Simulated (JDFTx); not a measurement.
The system is CuO.

```
Cu O
1.0
     2.55255    0.00000    0.00000
     0.00000    2.55255    0.00000
     0.00000    0.00000    2.55255
Cu O
1 1
Direct
  0.00000 0.00000 0.00000
  0.50000 0.50000 0.50000
```

Measurements of this composition are mostly on another form, of space group No. 15.

Below is the output of JDFTx 1.7.0 (patched build) for this cell. Logs are shortened: lines on timing, memory, paths and dates and some standing lists are left out, and cuts for length are marked.

```text
*************** JDFTx 1.7.0 (patched build) ***************

Input parsed successfully to the following command list (including defaults):
[... the input with its defaults ...]

---------- Setting up symmetries ----------

Found 48 point-group symmetries of the bravais lattice
Found 48 space-group symmetries with basis
Applied RMS atom displacement 4.33008e-11 bohrs to make symmetries exact.

---------- Initializing the Grid ----------
R =
[      4.82362            0            0  ]
[            0      4.82362            0  ]
[            0            0      4.82362  ]
unit cell volume = 112.233
G =
[    1.30259          0          0  ]
[          0    1.30259          0  ]
[          0          0    1.30259  ]
Minimum fftbox size, Smin = [  44  44  44  ]
Chosen fftbox size, S = [  48  48  48  ]

---------- Initializing tighter grid for wavefunction operations ----------
R =
[      4.82362            0            0  ]
[            0      4.82362            0  ]
[            0            0      4.82362  ]
unit cell volume = 112.233
G =
[    1.30259          0          0  ]
[          0    1.30259          0  ]
[          0          0    1.30259  ]
Minimum fftbox size, Smin = [  32  32  32  ]
Chosen fftbox size, S = [  32  32  32  ]

---------- Exchange Correlation functional ----------
Initalized TPSS mGGA exchange.
Initalized TPSS mGGA correlation.

---------- Setting up pseudopotentials ----------
Width of ionic core gaussian charges (only for fluid interactions / plotting) set to 0

Reading pseudopotential file 'pseudo/Cu.upf':
  'Cu' pseudopotential, 'PBE' functional
  Generated using ONCVPSP code by D. R. Hamann
  19 valence electrons, 0 orbitals, 6 projectors, 602 radial grid points, with lMax = 2
  Core radius for overlap checks: 1.69 bohrs.
[... 27 lines left out ...]

--------- Lattice Minimization ---------

Setting the auxilliary hamiltonian equal to the subspace hamiltonian.

-------- Electronic minimization -----------
Will mix electronic and kinetic density at each iteration.
	FillingsUpdate:  mu: +2.011728808  nElectrons: 25.000000
	FillingsUpdate:  mu: +0.065778489  nElectrons: 25.000000
SCF: Cycle:  0   F: -172.279414333919618   dF: -5.658e+01   |Residual|: 3.148e+01   |deigs|: 4.308e+00
	FillingsUpdate:  mu: +0.168476703  nElectrons: 25.000000
SCF: Cycle:  1   F: -187.989935606673328   dF: -1.571e+01   |Residual|: 3.850e+01   |deigs|: 1.490e+00
	FillingsUpdate:  mu: -0.362066071  nElectrons: 25.000000
SCF: Cycle:  2   F: -151.696926062583941   dF: +3.629e+01   |Residual|: 8.198e+01   |deigs|: 1.549e+00
	FillingsUpdate:  mu: +0.785726008  nElectrons: 25.000000
SCF: Cycle:  3   F: -195.056260780167236   dF: -4.336e+01   |Residual|: 1.743e+01   |deigs|: 3.534e+00
	FillingsUpdate:  mu: +0.950786700  nElectrons: 25.000000
SCF: Cycle:  4   F: -197.320628848737158   dF: -2.264e+00   |Residual|: 1.040e+01   |deigs|: 8.143e-01
	FillingsUpdate:  mu: +0.699792015  nElectrons: 25.000000
SCF: Cycle:  5   F: -198.190631687779529   dF: -8.700e-01   |Residual|: 2.441e+00   |deigs|: 2.825e-01
	FillingsUpdate:  mu: +0.927822060  nElectrons: 25.000000
[... 69 lines left out ...]
# Energy components:
   Eewald =     -135.7121906176197967
       EH =       57.2964819782020669
     Eloc =     -131.2744033285164562
      Enl =      -62.8086839677163482
      Exc =      -20.8853231847272056
       KE =       94.9560828568077540
-------------------------------------
     Etot =     -198.4280362635699362
       TS =        0.0014076388596763
-------------------------------------
        F =     -198.4294439024296253

LatticeMinimize: Iter:   0  F: -198.429443902429625  |grad|_K:  1.926e-02

-------- Electronic minimization -----------
Will mix electronic and kinetic density at each iteration.
	FillingsUpdate:  mu: +0.592392155  nElectrons: 25.000000
	FillingsUpdate:  mu: +0.577672140  nElectrons: 25.000000
SCF: Cycle:  0   F: -198.425357748538204   dF: +2.924e-03   |Residual|: 6.985e-01   |deigs|: 8.322e-05
	FillingsUpdate:  mu: +0.588649874  nElectrons: 25.000000
SCF: Cycle:  1   F: -198.423955649920572   dF: +1.402e-03   |Residual|: 3.678e-01   |deigs|: 1.884e-02
	FillingsUpdate:  mu: +0.586275050  nElectrons: 25.000000
SCF: Cycle:  2   F: -198.428324277964151   dF: -4.369e-03   |Residual|: 2.317e-01   |deigs|: 1.064e-02
	FillingsUpdate:  mu: +0.586638912  nElectrons: 25.000000
SCF: Cycle:  3   F: -198.429790436772919   dF: -1.466e-03   |Residual|: 2.412e-02   |deigs|: 3.273e-03
	FillingsUpdate:  mu: +0.586406609  nElectrons: 25.000000
SCF: Cycle:  4   F: -198.429779632746659   dF: +1.080e-05   |Residual|: 1.923e-02   |deigs|: 3.499e-04
	FillingsUpdate:  mu: +0.586428963  nElectrons: 25.000000
SCF: Cycle:  5   F: -198.429790091019242   dF: -1.046e-05   |Residual|: 8.731e-03   |deigs|: 1.661e-04
	FillingsUpdate:  mu: +0.586407347  nElectrons: 25.000000
[... 284 lines left out ...]
# Energy components:
   Eewald =     -132.9260023557808950
       EH =       58.9739823951177655
     Eloc =     -135.6774081531655440
      Enl =      -62.7941641801896324
      Exc =      -20.8459201598667825
       KE =       94.8399026731196244
-------------------------------------
     Etot =     -198.4296097807654746
       TS =        0.0014557051285169
-------------------------------------
        F =     -198.4310654858939813

LatticeMinimize: Iter:   5  F: -198.431065485893981  |grad|_K:  3.625e-06  alpha:  1.000e+00  linmin: -1.000e+00
LatticeMinimize: Converged (|Delta F|<1.000000e-06 for 2 iters).

Dumping 'run.eigStats' ...
	eMin: -3.602644 at state 0 ( [ +0.000000 +0.000000 +0.000000 ] spin 0 )
	HOMO: +0.539818 at state 4 ( [ +0.000000 +0.200000 +0.400000 ] spin 0 )
	mu  : +0.539970
	LUMO: +0.540525 at state 9 ( [ +0.400000 +0.400000 +0.400000 ] spin 0 )
	eMax: +1.478871 at state 4 ( [ +0.000000 +0.200000 +0.400000 ] spin 0 )
	HOMO-LUMO gap: +0.000707
	Optical gap  : +0.032233 at state 9 ( [ +0.400000 +0.400000 +0.400000 ] spin 0 )
Done!
```

Task: Write the input and the command behind it.

Result: Relaxation of cell and atoms with TPSS, no spin polarisation. The files as run (others can give the same):

CuO.in
```
lattice \
    4.8236215721     0.0000000000     0.0000000000 \
    0.0000000000     4.8236215721     0.0000000000 \
    0.0000000000     0.0000000000     4.8236215721
coords-type Cartesian
ion Cu     0.0000000000     0.0000000000     0.0000000000 1
ion O      2.4118107861     2.4118107861     2.4118107861 1

ion-species pseudo/Cu.upf
ion-species pseudo/O.upf
elec-cutoff 50 400
elec-ex-corr mgga-TPSS
kpoint-folding 5 5 5
elec-smearing Fermi 0.0018374661
elec-n-bands 19
electronic-SCF nIterations 100 energyDiffThreshold 1e-09
electronic-minimize nIterations 30 energyDiffThreshold 1e-7
forces-output-coords Cartesian
lattice-minimize nIterations 40 energyDiffThreshold 1e-6

dump-name run.$VAR
dump End Ecomponents EigStats BandEigs Kpoints Forces Stress ElecDensity KEdensity
```

Potentials or basis: SG15-PBE-1.2 with smoothed tails.
Run with:
```console
$ jdftx -c 1 -i CuO.in -o CuO.out
```

Caveat: the k mesh is coarse (spacing up to 0.49 Å⁻¹), so the values aren't converged; an odd number of electrons without spin polarisation forces a metal; a magnetic or distorted state may lie lower; the run has no spin polarisation; semilocal functionals often make such compounds metallic where correlation or magnetic order opens a gap, which also shifts bond lengths.

Timing: the TPSS cell relaxation behind this (2 atoms in its input) needed 72 s on one thread of Intel Xeon 6975P-C (Granite Rapids). The host was shared, so the time is rough.
